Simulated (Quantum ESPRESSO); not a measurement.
Input of a Quantum ESPRESSO 7.5 run:

File pw.in:

```
&CONTROL
  calculation = 'scf'
  prefix = 'pwscf'
  outdir = './tmp'
  pseudo_dir = './pseudo'
  tprnfor = .true.
  tstress = .true.
  disk_io = 'low'
/
&SYSTEM
  ibrav = 0
  nat = 2
  ntyp = 2
  ecutwfc = 66
  nbnd = 20
  occupations = 'smearing'
  smearing = 'mv'
  degauss = 0.00999582
  vdw_corr = 'grimme-d3'
  dftd3_version = 4
  dftd3_threebody = .false.
/
&ELECTRONS
  conv_thr = 4d-10
  electron_maxstep = 120
  mixing_beta = 0.5
/
ATOMIC_SPECIES
Hg   200.5920 Hg_ONCV_PBE-1.2.upf
S     32.0600 S_ONCV_PBE-1.2.upf
CELL_PARAMETERS bohr
   7.0273020141    0.0000000000    0.0000000000
   0.0000000000    7.0273020141    0.0000000000
   0.0000000000    0.0000000000    7.0273020141
ATOMIC_POSITIONS bohr
Hg     0.0000000000    0.0000000000    0.0000000000
S      3.5136510071    3.5136510071    3.5136510071
K_POINTS automatic
8 8 8 1 1 1
```

scf2.in

```
&CONTROL
  calculation = 'scf'
  prefix = 'pwscf'
  outdir = './tmp'
  pseudo_dir = './pseudo'
  tprnfor = .true.
  tstress = .true.
  disk_io = 'low'
/
&SYSTEM
  ibrav = 0
  nat = 2
  ntyp = 2
  ecutwfc = 66
  nbnd = 20
  occupations = 'smearing'
  smearing = 'mv'
  degauss = 0.00999582
  vdw_corr = 'grimme-d3'
  dftd3_version = 4
  dftd3_threebody = .false.
/
&ELECTRONS
  conv_thr = 1d-13
  electron_maxstep = 120
  mixing_beta = 0.5
  startingpot = 'file'
  startingwfc = 'file'
/
ATOMIC_SPECIES
Hg   200.5920 Hg_ONCV_PBE-1.2.upf
S     32.0600 S_ONCV_PBE-1.2.upf
CELL_PARAMETERS bohr
   7.0273020141    0.0000000000    0.0000000000
   0.0000000000    7.0273020141    0.0000000000
   0.0000000000    0.0000000000    7.0273020141
ATOMIC_POSITIONS bohr
Hg     0.0000000000    0.0000000000    0.0000000000
S      3.5136510071    3.5136510071    3.5136510071
K_POINTS automatic
8 8 8 1 1 1
```

File d3hess.in:

```
&INPUT
  prefix = 'pwscf'
  outdir = './tmp'
  step = 0.001
/
```

ph.in

```
phonons of HgS
&INPUTPH
  prefix = 'pwscf'
  outdir = './tmp'
  tr2_ph = 1d-18
  fildyn = 'dyn'
  niter_ph = 90
  alpha_mix(1) = 0.4
/
0.0000000000 0.0000000000 0.0000000000
```

The input dynmat.in:

```
&INPUT
  fildyn = 'dyn'
  asr = 'crystal'
  filout = 'dynmat.disp'
  fileig = 'dynmat.eig'
/
```

File relax_v0.99.in:

```
&CONTROL
  calculation = 'relax'
  prefix = 'pwscf'
  outdir = './tmp'
  pseudo_dir = './pseudo'
  tprnfor = .true.
  tstress = .true.
  disk_io = 'low'
  nstep = 30
  forc_conv_thr = 0.0001
  etot_conv_thr = 1d-06
/
&SYSTEM
  ibrav = 0
  nat = 2
  ntyp = 2
  ecutwfc = 66
  nbnd = 20
  occupations = 'smearing'
  smearing = 'mv'
  degauss = 0.00999582
  vdw_corr = 'grimme-d3'
  dftd3_version = 4
  dftd3_threebody = .false.
/
&ELECTRONS
  conv_thr = 1d-13
  electron_maxstep = 120
  mixing_beta = 0.5
/
&IONS
  ion_dynamics = 'bfgs'
/
ATOMIC_SPECIES
Hg   200.5920 Hg_ONCV_PBE-1.2.upf
S     32.0600 S_ONCV_PBE-1.2.upf
CELL_PARAMETERS bohr
   7.0037991562    0.0000000000    0.0000000000
   0.0000000000    7.0037991562    0.0000000000
   0.0000000000    0.0000000000    7.0037991562
ATOMIC_POSITIONS bohr
Hg     0.0000000000    0.0000000000    0.0000000000
S      3.5018995781    3.5018995781    3.5018995781
K_POINTS automatic
8 8 8 1 1 1
```

The input ph_v0.99.in:

```
phonons at 0.99 of the volume
&INPUTPH
  prefix = 'pwscf'
  outdir = './tmp'
  tr2_ph = 1d-18
  fildyn = 'dyn_v0.99'
  niter_ph = 90
  alpha_mix(1) = 0.4
/
0.0000000000 0.0000000000 0.0000000000
```

File relax_v1.01.in:

```
&CONTROL
  calculation = 'relax'
  prefix = 'pwscf'
  outdir = './tmp'
  pseudo_dir = './pseudo'
  tprnfor = .true.
  tstress = .true.
  disk_io = 'low'
  nstep = 30
  forc_conv_thr = 0.0001
  etot_conv_thr = 1d-06
/
&SYSTEM
  ibrav = 0
  nat = 2
  ntyp = 2
  ecutwfc = 66
  nbnd = 20
  occupations = 'smearing'
  smearing = 'mv'
  degauss = 0.00999582
  vdw_corr = 'grimme-d3'
  dftd3_version = 4
  dftd3_threebody = .false.
/
&ELECTRONS
  conv_thr = 1d-13
  electron_maxstep = 120
  mixing_beta = 0.5
/
&IONS
  ion_dynamics = 'bfgs'
/
ATOMIC_SPECIES
Hg   200.5920 Hg_ONCV_PBE-1.2.upf
S     32.0600 S_ONCV_PBE-1.2.upf
CELL_PARAMETERS bohr
   7.0506487039    0.0000000000    0.0000000000
   0.0000000000    7.0506487039    0.0000000000
   0.0000000000    0.0000000000    7.0506487039
ATOMIC_POSITIONS bohr
Hg     0.0000000000    0.0000000000    0.0000000000
S      3.5253243520    3.5253243520    3.5253243520
K_POINTS automatic
8 8 8 1 1 1
```

File ph_v1.01.in:

```
phonons at 1.01 of the volume
&INPUTPH
  prefix = 'pwscf'
  outdir = './tmp'
  tr2_ph = 1d-18
  fildyn = 'dyn_v1.01'
  niter_ph = 90
  alpha_mix(1) = 0.4
/
0.0000000000 0.0000000000 0.0000000000
```

Potentials or basis: SG15 PBE 1.2.

Run with:

```sh
$ OMP_NUM_THREADS=1 pw.x -in pw.in > pw.out
$ OMP_NUM_THREADS=1 pw.x -in scf2.in > scf2.out
$ OMP_NUM_THREADS=1 d3hess.x -in d3hess.in > d3hess.out
$ OMP_NUM_THREADS=1 ph.x -in ph.in > ph.out
$ OMP_NUM_THREADS=1 dynmat.x -in dynmat.in > dynmat.out
$ OMP_NUM_THREADS=1 pw.x -in relax_v0.99.in > relax_v0.99.out
$ OMP_NUM_THREADS=1 ph.x -in ph_v0.99.in > ph_v0.99.out
$ OMP_NUM_THREADS=1 pw.x -in relax_v1.01.in > relax_v1.01.out
$ OMP_NUM_THREADS=1 ph.x -in ph_v1.01.in > ph_v1.01.out
```

Task: Predict the highest phonon frequency at Γ.

Result: 6 cm⁻¹.

Task: Estimate the most unstable mode.

Result: 119i cm⁻¹.

Task: Estimate the band gap on the k mesh.

Result: None (metal or under the smearing width).

Task: Estimate the pressure.

Result: -9.3 GPa.

Mode Grüneisen parameters of phonons at Γ, in order of frequency: n/a, n/a, n/a, n/a, n/a, n/a

Caveat: the mesh is thin for the phonons of a metal; some modes are imaginary; the cell is more than 3 GPa from zero pressure, which shifts response properties; pairwise dispersion overbinds metals, which lowers pressure and volume. The run has no spin-orbit coupling, so splittings on Hg are missing.

Run time: the Quantum ESPRESSO run behind this took 17 min on one thread of Arm Neoverse V1. The host was shared with other jobs.
